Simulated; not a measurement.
input.yaml

```yaml
crystal:
  lattice:
    - [-1.7404844038, 1.7404844038, 1.7404844038]
    - [1.7404844038, -1.7404844038, 1.7404844038]
    - [1.7404844038, 1.7404844038, -1.7404844038]
  atoms:
    - { symbol: Zr, position: [0.0, 0.0, 0.0] }
hamiltonian:
  xc: pbe
  pseudopotentials:
    kind: paw
    paw:
      Zr: "pseudopotentials/Zr.paw"
basis:
  ecutwfc: 420
  fft_grid_basis: typed
kpoints:
  mp_grid: { grid: [14, 14, 14], shift: [0, 0, 0] }
magnetization:
  spin_polarized: false
scf:
  occupations: { method: fermi_dirac, width: 0.1 }
  lower_state_search: "off"
output:
  stress: true
```

and its output:

```
Engine: dft, x86_64-unknown-linux-gnu
Pseudopotentials: kind: paw
Pseudopotential: Zr, paw, valence charge 12, recommended cutoff 420 eV (normal) 
Functional definition: PBE
  parameter kappa = 0.804
  parameter beta = 0.06672455060314922
  exchange = pbe_x(kappa = kappa, mu = beta*pi^2/3)
  correlation = pbe_c(beta = beta)
Crystal: 1 atoms, lattice volume = 21.090 Å³
Basis set: ecut = 420 eV, 381 PW (Γ)
Bands: 10, of which v1, the nominal top of the filled ones, is band 6 counted from 1 (5 counted from 0)
Symmetry: 48 space group operations
Space group: Im-3m (ITA 229), of the structure as read, at distance tolerance 2.8e-5 Å
k-points: 104 of 2744
Non-local potential: Zr, projectors of the file, l = 0: 3, l = 1: 2, l = 2: 2, l = 3: 2
PAW form: soft (Blöchl's): semilocal exchange-correlation on the pseudo side does not see the compensation charge
PAW one-centre angular grid: Zr, 590 points (default); XC on 64 Gauss nodes
Initial density: superposition of atomic densities (neutral atoms: chi_scale 0, normalization atom), corrected by the library's trained network
Initial wavefunctions: pseudopotential atomic-orbital guess
Functional: x = pbe(κ = 0.804, μ = 0.2195149727645171), c = pbe(β = 0.06672455060314922)
SCF iter   1: F=—  HF=-4183.739633 eV  |F-HF|=—  |Δ(HF+E_count)|=         —  Δρ=2.20e-3  dr2=6.14e-4  ethr=1.77e-3  ⟨swp⟩=5.0  Hψ=5879  notcnv=0
SCF iter   2: F=—  HF=-4183.739410 eV  |F-HF|=—  |Δ(HF+E_count)|=   2.23e-4  Δρ=9.44e-4  dr2=8.84e-5  ethr=5.11e-6  ⟨swp⟩=2.0  Hψ=2096  notcnv=0
SCF iter   3: F=—  HF=-4183.739446 eV  |F-HF|=—  |Δ(HF+E_count)|=   3.58e-5  Δρ=1.37e-4  dr2=1.58e-6  ethr=7.36e-7  ⟨swp⟩=1.9  Hψ=1242  notcnv=0
iter 4 did not close the SCF: its close was put off for the readings that it lacked (scf_convergence_deferred on its scf_iter line)
SCF iter   4: F=-4183.739447 eV  HF=-4183.739447 eV  |F-HF|=2.74e-8  |Δ(HF+E_count)|=   1.04e-6  Δρ=1.69e-5  dr2=1.70e-8  ethr=1.32e-8  ⟨swp⟩=2.1  Hψ=1337  notcnv=0
iter 5 did not close the SCF: its close was put off for the readings that it lacked (scf_convergence_deferred on its scf_iter line)
SCF iter   5: F=-4183.739447 eV  HF=-4183.739447 eV  |F-HF|=1.80e-10  |Δ(HF+E_count)|=   3.01e-8  Δρ=2.58e-6  dr2=5.70e-10  ethr=1.42e-10  ⟨swp⟩=2.2  Hψ=1687  notcnv=0
SCF iter   6: F=-4183.739447 eV  HF=-4183.739447 eV  |F-HF|=0.00e0  |Δ(HF+E_count)|=  1.42e-10  Δρ=9.38e-8  dr2=3.43e-13  ethr=4.75e-12  ⟨swp⟩=1.0  Hψ=2957  notcnv=0
SCF 1 converged in 6 iterations: F = -4183.739447 eV  dr2 = 3.43e-13
SCF converged after 6 iterations
Free energy (F): -4183.739447 eV
Harris-Foulkes:  -4183.739447 eV  (|F-HF|=0.00e0)
Internal energy: -4183.687449 eV  (E = F + TS)
E sigma→0 (E₀):  -4183.713448 eV
Entropy (-TS):   -0.051997 eV (-51.997 meV/atom)
Fermi energy:    15.371863 eV
--- Per-component energies (eV) ---
  E_band       = -75.067328
  E_kinetic    = 335.721502
  E_local      = -580.735432  (includes V_loc(G=0)·N_el)
  E_nonlocal   = 81.341283
  E_hartree    = 180.798876
  E_xc         = -162.430232
  E_vxc        = -192.012575  (∫ρ·V_xc dr)
  E_paw        = -2954.471332  (= ΣΔE_a)
  E_vpaw       = -80.979884  (= ΣTr[D̂ρ^β])
  E_aug_tail   = 0.000025  (compensation charges beyond the density's cutoff)
  E_ewald      = -1083.912139
  E_smearing   = -0.051997  (= −TS)
  E_closure    = 0.000000  (closes the sum)
  Σ components = -4183.739447   (vs F -4183.739447, Δ=0.00e0)
--- Stress (GPa, compression-positive) ---
        8.072549      -0.000000       0.000000
        0.000000       8.072549      -0.000000
       -0.000000      -0.000000       8.072549
  P = ⅓ Tr σ = 8.0725 GPa (80.725 kbar)
```

Command:

```sh
dft run input.yaml --threads 1 --pin off --max-ram 3584MiB --backend cpu --events-out ev --progress --plain --runs-dir out
```

On 1 thread of Intel(R) Xeon(R) Platinum 8259CL CPU @ 2.50GHz (Skylake/Cascade Lake) (shared host) this took about 2.1 s of wall time and 2 s of CPU time.
